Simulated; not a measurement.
The calculation used an electronic-structure code, DFT PBE, scalar-relativistic, plane waves, PAW. All cells share a 420 eV cutoff and Γ-centred k meshes spaced about 0.3 Å⁻¹ or finer (0.25 for metals, 2π included). No spin polarisation.

Temperature and zero-point effects are left out.

Compare these two cells of Cd₂Te, each relaxed at this level.

A.

```yaml
crystal:
  lattice:
    - [4.30100, 0.00000, 0.00000]
    - [-2.15050, 3.72477, 0.00000]
    - [0.00000, 0.00000, 5.33916]
  atoms:
    - { symbol: Cd, position: [0.33333, 0.66667, 0.32623] }
    - { symbol: Cd, position: [0.66667, 0.33333, 0.67377] }
    - { symbol: Te, position: [0.00000, 0.00000, 0.00000] }
```

B.

```yaml
crystal:
  lattice:
    - [4.50803, 0.00000, 0.00000]
    - [0.00000, 4.50803, 0.00000]
    - [0.00000, 0.00000, 9.89098]
  atoms:
    - { symbol: Cd, position: [0.50000, 0.50000, 0.00000] }
    - { symbol: Cd, position: [0.00000, 0.00000, 0.00000] }
    - { symbol: Cd, position: [0.00000, 0.00000, 0.50000] }
    - { symbol: Cd, position: [0.50000, 0.50000, 0.50000] }
    - { symbol: Te, position: [0.50000, 0.00000, 0.80985] }
    - { symbol: Te, position: [0.00000, 0.50000, 0.19015] }
```

Task: Which would you expect to be lower, and how large is the difference?

Result: A is lower, by 19 meV/atom. A has the anti-cadmium iodide type, space group P-3m1 (No. 164), 28.5 Å³/atom and no gap on its mesh; B has space group P4/nmm (No. 129), 33.5 Å³/atom and no gap. Counting Te atoms around Cd (those within 1.25 times the shortest such distance or 1.15 times the sum of covalent radii; the shortest distance is added where it is long for a bond; a slash parts the counts of unlike sites), A has Cd 3 and B has Cd 4/4 from 3.8 Å. The denser one is the lower, and pressure would at first widen the difference. Both come from trial cells of a structure search.

The k mesh leaves some 4 meV/atom of noise in the energy of each metallic cell. These runs have no spin–orbit coupling, which can matter for Te. With atoms moved at random, A came back. B had no clear such test and can be a saddle point.

Wall times, where recorded: PBE cell relaxation (2 runs, 3 to 6 atoms), 72 s to 2.8 min each on one thread; PBE phonon run, 4.5 min on 3 threads. They ran on Intel Xeon at 2.7 GHz. Launch command of the longest: `dft run input.yaml --threads 3 --pin off --max-ram 7680MiB --backend cpu --events-out ev --progress --plain --runs-dir out`. Each time covers all that its run computed. The hosts were shared with other jobs. The program was a development build.
